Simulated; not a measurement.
Rb3NaO2 polymorphs, one row open

Theory: DFT PBE, scalar-relativistic, plane waves, PAW. Settings: cutoff 420 eV, Γ-centred meshes spaced at most about 0.3 Å⁻¹, and about 0.25 Å⁻¹ or finer for metals (2π included), Gaussian smearing. No spin polarisation.

These are static total energies at zero pressure. Rows are sorted by volume; energies count from the lowest form computed. Coordination counts O atoms around Na and Rb (those within 1.25 times the shortest such distance or 1.15 times the sum of covalent radii; a plus sign parts nearer from farther groups; the shortest distance is added where it is long for a bond; a slash parts the counts of unlike sites).

```tsv
row	form	source	atoms	coordination	V (Å³/atom)	gap on mesh (eV)	ΔE (meV/atom)
1	P-4m2	invented	6	Rb 4, Na 4 from 2.8 Å	24.3	1.14	?
2	Pmc2_1	invented	12	Rb 3/3+1/4, Na 3	25.3	1.07	0
3	Pm	invented	6	Rb 2+1/3, Na 3	26.8	0.61	1
4	I4/mmm	invented	6	Rb 2/4, Na 2	28.7	0	98
5	Cmmm	invented	6	Rb 2/4, Na 2	29.0	0	124
6	P-3m1	invented	6	Rb 2/3, Na 2	34.5	0	125
```

The cell of row 1:

```cif
data_structure
_symmetry_space_group_name_H-M 'P-4m2'
_symmetry_Int_Tables_number 115
_cell_length_a 4.6897
_cell_length_b 4.6897
_cell_length_c 6.6228
_cell_angle_alpha 90.000
_cell_angle_beta 90.000
_cell_angle_gamma 90.000
_cell_volume 145.66
loop_
_atom_site_label
_atom_site_type_symbol
_atom_site_symmetry_multiplicity
_atom_site_Wyckoff_symbol
_atom_site_fract_x
_atom_site_fract_y
_atom_site_fract_z
_atom_site_occupancy
Rb1 Rb 1 b 0.50000 0.50000 0.00000 1
Rb2 Rb 1 a 0.00000 0.00000 0.00000 1
Rb3 Rb 1 c 0.50000 0.50000 0.50000 1
Na1 Na 1 d 0.00000 0.00000 0.50000 1
O1 O 2 g 0.00000 0.50000 0.26348 1
```

Problem. Estimate the missing energy, and say where the row ranks.

Solution. 55 meV/atom, which puts it above row 3 and below row 4. Counting O atoms around Na and Rb, row 1 has Rb 4, Na 4 from 2.8 Å and the lowest form (row 2) has Rb 3/3+1/4, Na 3.

An observed structure of this formula, if there is one, may be missing.

Kohn–Sham gaps at this level usually fall short of measured ones. A magnetic state wasn't ruled out in cells without spin, among them I4/mmm, Cmmm, P-3m1. Cells relaxed within their symmetry can be saddle points. Some candidate types were left out of the draw beforehand, so a known form may be missing.
